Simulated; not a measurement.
## Is this Al4NiPd3 structure stable?

The structure comes from a generated guess, relaxed at this level; another structure or a mixture of phases may lie lower.

Computed with DFT PBE, scalar-relativistic, plane waves, PAW. Plane waves to 420 eV, a 10×10×6 mesh through Γ for the 8-atom cell and 0.10 eV Gaussian smearing; no spin polarisation.

```
CELL_PARAMETERS angstrom
4.27674 0.00000 0.00000
0.00000 4.27674 0.00000
0.00000 0.00000 6.11941
ATOMIC_POSITIONS crystal
Al 0.50000 0.00000 0.75910
Al 0.00000 0.50000 0.75910
Al 0.50000 0.00000 0.24090
Al 0.00000 0.50000 0.24090
Ni 0.50000 0.50000 0.00000
Pd 0.00000 0.00000 0.00000
Pd 0.00000 0.00000 0.50000
Pd 0.50000 0.50000 0.50000
```

Energies over the elements count from the elements' standard structures at the same level, with no fitted energy shifts.

Question: These tests were run: energy against the elements; random kick, then relaxation without symmetry; phonons on a 2×2×1 q mesh; elastic tensor. What do they show?

Answer:

```tsv
test	result
energy against the elements	−0.79 eV/atom
random kick, then relaxation without symmetry	returns
phonons on a 2×2×1 q mesh	no imaginary mode on the mesh
elastic tensor	least eigenvalue 27 GPa
```

It fails none of these tests. Other phases of the system weren't compared here, so this isn't yet thermodynamic stability.

Trial moments died out on the coarse mesh, so the last step has no spin; another magnetic start might hold. The kick test ran on a coarse mesh. The run for the phonons used a 10×10×6 k mesh and Fermi–Dirac smearing of 0.15 eV. The run for the elastic tensor used a 10×10×6 k mesh and Fermi–Dirac smearing of 0.15 eV.

Wall time of the runs, where recorded: PBE single point (2 runs, 8 atoms), 0.76 to 3 s each; PBE cell relaxation (8 atoms), 6.3 s; PBE elastic-constant run (8 atoms), 2.8 min; PBE phonon run, 6.5 min. They ran on 4 threads of AMD EPYC 9R45 (Zen 5). Launch command: `dft run input.yaml --threads 4 --pin off --max-ram 8192MiB --backend cpu --events-out ev --progress --plain --runs-dir out`. The times give a sense of scale, and aren't a controlled comparison. The hosts were shared, so the times are rough. The program was a development build.
